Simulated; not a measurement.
Cd started on a Ti site in rutile TiO2, 72 atoms, charge 0

All numbers come from an electronic-structure code (PAW, plane waves, no spin–orbit coupling) at the single k point (¼, ¼, ¼) without its symmetry partners. The atoms were relaxed with PBEsol in a fixed cell; other functionals are single points on those atoms unless said otherwise. The valence top and gap of the host come from its small cell on a dense mesh, with the band extrema sought between the mesh points, lined up by the mean potential, PBEsol gap 1.87 eV, r²SCAN gap 2.24 eV.

Cell: a = 9.183 Å, b = 9.183 Å, c = 8.817 Å, α = 90.00°, β = 90.00°, γ = 90.00°.

Nearest atoms after relaxation, from the placed atom (for vacancies from the middle of the vacant sites): O at 2.12 Å, O at 2.13 Å, O at 2.19 Å, O at 2.19 Å, O at 2.19 Å, O at 2.19 Å, Ti at 2.95 Å, Ti at 2.95 Å.

Chemical potentials μ are those of reference phases of the elements at zero temperature by the same functional (the usual solids, diamond for C, grey Sn, and the molecules H2, N2, O2, F2, Cl2, Br2 and S8).

```tsv
functional	E(defect) − E(host) − Σ nμ + q·E_VBM (eV)	monopole (eV)	alignment (eV)	formation energy at E_F = VBM (eV)	moment (μB)	wall time, shared host
PBEsol	9.49	0.00	0.00	9.49	0.0	19 s on NVIDIA H100 (relaxation)
r²SCAN	10.27	0.00	0.00	10.27	0.0	11 s on NVIDIA H100
```

r²SCAN one-electron levels near the gap (the ten most localised at most), from the host's valence top:

| level (eV) | spin | filling | atoms sharing it | element of the atom with most weight |
| --- | --- | --- | --- | --- |
| -0.09 | up | 0.00 | 40.9 | spread |
| -0.09 | down | 0.00 | 40.9 | spread |
| 2.47 | up | 0.00 | 13.7 | Ti |
| 2.47 | down | 0.00 | 13.7 | Ti |
| 2.48 | up | 0.00 | 18.4 | Ti |
| 2.48 | down | 0.00 | 18.4 | Ti |

PBEsol tends to spread a hole over several anions where a hybrid would trap it on one, and single points on PBEsol atoms lack that distortion.

All elements are taken at their own reference at once; growth conditions shift these energies, within the limits that competing phases set.

One k point and a cell of this size can leave errors of several tenths of an eV in such numbers.
